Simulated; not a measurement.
A series in volume ratio on LaOF

Results calculated with an electronic-structure code, not measured. Plane-wave density functional theory, PAW datasets, Gaussian smearing 0.05 eV: equation of state, the given cell scaled in volume with shape and atoms relaxed at each volume.

The cell before it is scaled or strained (space group P4/nmm, No. 129):
```
LaOF
1.0
      4.0182     0.0000     0.0000
      0.0000     4.0182     0.0000
      0.0000     0.0000     5.9942
La O F
2 2 2
Direct
  0.50000 0.00000 0.20450
  0.00000 0.50000 0.79550
  0.00000 0.00000 0.00000
  0.50000 0.50000 0.00000
  0.50000 0.00000 0.60790
  0.00000 0.50000 0.39210
```

Settings of every row: paw set soft_2; functional HSE06; spin treatment none; moment partition spheres; spin axis none; wave cutoff 420 eV; k mesh 4x4x4; symmetry use detected.

Atom hubbard u: 0 on all atoms.

Limits: stress loosely converged.

| row | volume ratio | V (Å³/atom) | pressure (GPa) | energy above given cell (meV per atom) |
| --- | --- | --- | --- | --- |
| 1 | 0.96 | 15.485 | 3.115 | 5.34 |
| 2 | 0.98 | 15.808 | 1.301 | 0.93 |
| 3 | 1 | 16.13 | -0.288 | 0 |
| 4 | 1.02 | 16.453 | ? | ? |
| 5 | 1.04 | 16.776 | -2.972 | 6.76 |

Question: what pressure and energy above given cell should row 4 give?

Worked fit of pressure. Take u = (V_r/V)^(2/3) − 1 with V_r = 15.969 Å³ an atom, which is twice the finite (Eulerian) strain; such expansions in the strain, on which the Birch-Murnaghan equation of state is built, carry the rest volume and the bulk modulus. The shown rows have u = 0.02073, 0.00678, -0.00667, -0.03233. Least squares give pressure = 0.4837 + 119.015 × u + 375.99 × u² GPa; a straight line predicts inner rows, each left out in turn, worse (root mean square 0.16 against 0.014 GPa). The rows lie off it by 0.003, -0.007, 0.005, -0.001 (root mean square 0.0046 GPa). The pressure vanishes at u = -0.0041, or V = 16.07 Å³ an atom, and there the bulk modulus with shape and atoms relaxed is B = −V dP/dV = (2/3)(1 + u) dP/du = 77 GPa. The withheld row has u = -0.01971, so the fit gives 0.4837 + 119.015 × (-0.01971) + 375.99 × (-0.01971)² = -1.716 GPa.

The calculation gave -1.708 GPa. The fit lies 0.008 GPa (0.13 % of the column's range) below it; its largest miss of a shown row is 0.007 GPa.

Worked fit of energy above given cell. Take u = (V_r/V)^(2/3) − 1 with V_r = 15.969 Å³ an atom, which is twice the finite (Eulerian) strain; such expansions in the strain, on which the Birch-Murnaghan equation of state is built, carry the rest volume and the bulk modulus. The shown rows have u = 0.02073, 0.00678, -0.00667, -0.03233. Least squares give energy above given cell = 0.073 + 73.51 × u + 8676.6 × u² meV per atom; a straight line predicts inner rows, each left out in turn, worse (root mean square 3.8 against 0.081 meV per atom). The rows lie off it by 0.01, -0.04, 0.03, -0.01. Its lowest point lies at u = -0.0042, or V = 16.07 Å³ an atom, and the curvature there gives the bulk modulus with shape and atoms relaxed, B = (4/9)(1 + u)² E″(u)/V = 76.2 GPa. The withheld row has u = -0.01971, so the fit gives 0.073 + 73.51 × (-0.01971) + 8676.6 × (-0.01971)² = 1.99 meV per atom.

The calculation gave 2.02 meV per atom. The fit lies 0.03 meV per atom (1.5 % of the value, 0.44 % of the column's range) below it; its largest miss of a shown row is 0.04 meV per atom.

Wall-clock times with 6 atoms in the input, where recorded: HSE06 fixed-volume relaxation (4 runs), 3 to 3.7 min each; HSE06 single point, 4.8 min. They ran on 4 threads of AMD EPYC 7R43 (Zen 3). Launch command: `dft run input.yaml --threads 4 --pin off --max-ram 8192MiB --backend cpu --events-out ev --progress --plain --runs-dir out`. The times give a sense of scale, and aren't a controlled comparison. The hosts were shared, and the program was a development build.
